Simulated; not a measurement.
Free-standing sheet of SiGeH2 (a trial structure of the chair type), cell area 13.502 Å²:

```xyz
4
Lattice="3.9485 0.0000 0.0000 -1.9742 3.4195 0.0000 0.0000 0.0000 32.0000" Properties=species:S:1:pos:R:3 pbc="T T F"
Si    0.0000    2.2797   16.3552
Ge    1.9742    1.1398   15.6238
H     0.0000    2.2797   17.8554
H     1.9742    1.1398   14.0755
```

Method: DFT PBE+D3(BJ), scalar-relativistic, plane waves, PAW. Cutoff 420 eV; k points 9×9×1 on the computed 4-atom cell (Γ-centred); Gaussian smearing, width 0.02 eV; no spin polarisation. No periodic images along c.

In an external field along +c, atoms held, its energy changes by -6.029 meV a cell at +0.2 V/Å and by -5.132 meV at −0.2 V/Å.

(1) What dipole and polarisability along c does the sheet have?

(2) What thickness does that polarisability stand for?

(3) Predict the energy change at +0.35 V/Å.

Results:

(1) ΔE = −pF − αF²/2. The odd part gives p = −[ΔE(+F) − ΔE(−F)]/(2F) = 0.0022 e·Å a cell (0.011 D; the two faces differ). The even part gives α = −[ΔE(+F) + ΔE(−F)]/F² = 0.2790 e·Å²/V.

(2) α/(ε0·A) = 0.2790 × 180.95/13.502 = 3.74 Å. For a slab of thickness t and dielectric constant ε this equals t(1 − 1/ε), so it is the thickness over which the sheet would screen the field wholly.

(3) −p·0.35 − α·0.35²/2 = -17.88 meV; the calculation gives -17.88 meV, so the response is still linear.

Wall-clock times with 4 atoms in the input: PBE+D3(BJ) single point (3 runs), 13 to 14 s each; PBE+D3(BJ) cell relaxation, 24 s. They ran on one thread (processor not recorded). Each time covers all that its run computed. The program was a development build.
